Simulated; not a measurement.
# Is this Ru₂Pt structure a true minimum?

The cell was found from a structure generator's guess, not taken from experiment.

These are results of DFT PBE, scalar-relativistic, plane waves, PAW, not measurements. Settings: cutoff 420 eV, Γ-centred mesh 18×18×8 on the computed 3-atom cell, Gaussian smearing of 0.10 eV; no spin polarisation.

The cell below (3 atoms, space group P-3m1 (No. 164)) is relaxed within its symmetry.

```cif
data_structure
_symmetry_space_group_name_H-M 'P 1'
_symmetry_Int_Tables_number 1
_cell_length_a 2.7271
_cell_length_b 2.7271
_cell_length_c 6.7270
_cell_angle_alpha 90.000
_cell_angle_beta 90.000
_cell_angle_gamma 120.000
_cell_volume 43.33
loop_
_atom_site_label
_atom_site_type_symbol
_atom_site_fract_x
_atom_site_fract_y
_atom_site_fract_z
_atom_site_occupancy
Ru1 Ru 0.33333 0.66667 0.34717 1
Ru2 Ru 0.66667 0.33333 0.65283 1
Pt1 Pt 0.00000 0.00000 0.00000 1
```

For the test a repeat of it with 6 atoms (edges 2.73, 4.72, 6.73 Å) was strained at random (σ = 1.5 % a component), the atoms were moved at random (σ = 0.15 Å), and all was relaxed again on a coarse 8×6×4 mesh (in the run’s order of axes) with 0.20 eV smearing, with no symmetry imposed.

Spin–orbit coupling, which can matter for Pt, is left out.

Question: Is the structure stable against such a distortion?

Answer: It returns, within 1 meV/atom of the unmoved cell on that mesh and with the same symmetry when read at 0.1 Å. So it is stable against the distortions that fit this cell and that this random move excites. Modes that don't fit the cell aren't tested.

Wall times, where recorded: PBE single point (6 atoms), 13 s; PBE cell relaxation (2 runs, 3 to 6 atoms), 72 s to 3.5 min each. They ran on one thread of Intel Xeon Platinum 8488C (Sapphire Rapids). Launch command: `dft run input.yaml --threads 1 --pin off --max-ram 2560MiB --backend cpu --events-out ev --progress --plain --runs-dir out`. This isn't a like-for-like benchmark. The hosts were shared, so the times are rough. The program was a development build.
